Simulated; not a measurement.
Theory: DFT PBE, scalar-relativistic, plane waves, PAW. Settings: cutoff 420 eV, Γ-centred meshes spaced at most about 0.3 Å⁻¹, and about 0.25 Å⁻¹ or finer for metals (2π included), Gaussian smearing. No spin polarisation.

All energies are static (0 K, no zero-point motion).

Question: Order these relaxed structures of Al₃Sb₂P by energy, lowest first, with the energy over the lowest of them.
A.

```cif
data_structure
_symmetry_space_group_name_H-M 'Cmmm'
_symmetry_Int_Tables_number 65
_cell_length_a 3.4060
_cell_length_b 21.9561
_cell_length_c 3.5639
_cell_angle_alpha 90.000
_cell_angle_beta 90.000
_cell_angle_gamma 90.000
_cell_volume 266.52
loop_
_atom_site_label
_atom_site_type_symbol
_atom_site_symmetry_multiplicity
_atom_site_Wyckoff_symbol
_atom_site_fract_x
_atom_site_fract_y
_atom_site_fract_z
_atom_site_occupancy
Al1 Al 2 c 0.50000 0.00000 0.50000 1
Al2 Al 4 i 0.00000 0.70074 0.00000 1
Sb1 Sb 4 j 0.00000 0.87397 0.50000 1
P1 P 2 a 0.00000 0.00000 0.00000 1
```

B.

```cif
data_structure
_symmetry_space_group_name_H-M 'P6/mmm'
_symmetry_Int_Tables_number 191
_cell_length_a 6.8574
_cell_length_b 6.8574
_cell_length_c 3.8449
_cell_angle_alpha 90.000
_cell_angle_beta 90.000
_cell_angle_gamma 120.000
_cell_volume 156.58
loop_
_atom_site_label
_atom_site_type_symbol
_atom_site_symmetry_multiplicity
_atom_site_Wyckoff_symbol
_atom_site_fract_x
_atom_site_fract_y
_atom_site_fract_z
_atom_site_occupancy
Al1 Al 3 g 0.50000 0.00000 0.50000 1
Sb1 Sb 2 c 0.33333 0.66667 0.00000 1
P1 P 1 a 0.00000 0.00000 0.00000 1
```

Answer: A (0 meV/atom), B (544 meV/atom). Forms: A Cmmm; B P6/mmm. Counting P or Sb atoms around Al (for each partner element, those within 1.25 times its shortest distance or 1.15 times the sum of covalent radii, where it is the nearest in units of that sum or under 1.3; a plus sign parts groups by distance over the sum of covalent radii; a slash parts the counts of unlike sites): A has Al 4/4+4; B has Al 4. Both come from invented guesses. The lowest form computed isn't among them: it has space group P4mm (No. 99), 23.8 Å³/atom and lies 95 meV/atom below the best shown. Even the lowest of the cells shown lies +0.17 eV/atom against the elements.

Spin–orbit coupling, which can matter for Sb, is left out. P stands nearly free of neighbours here, and without spin polarisation the energy of such atoms comes out too high. Cells relaxed within their symmetry can be saddle points. Some types were kept out of the candidates beforehand, so the set may lack a known form.
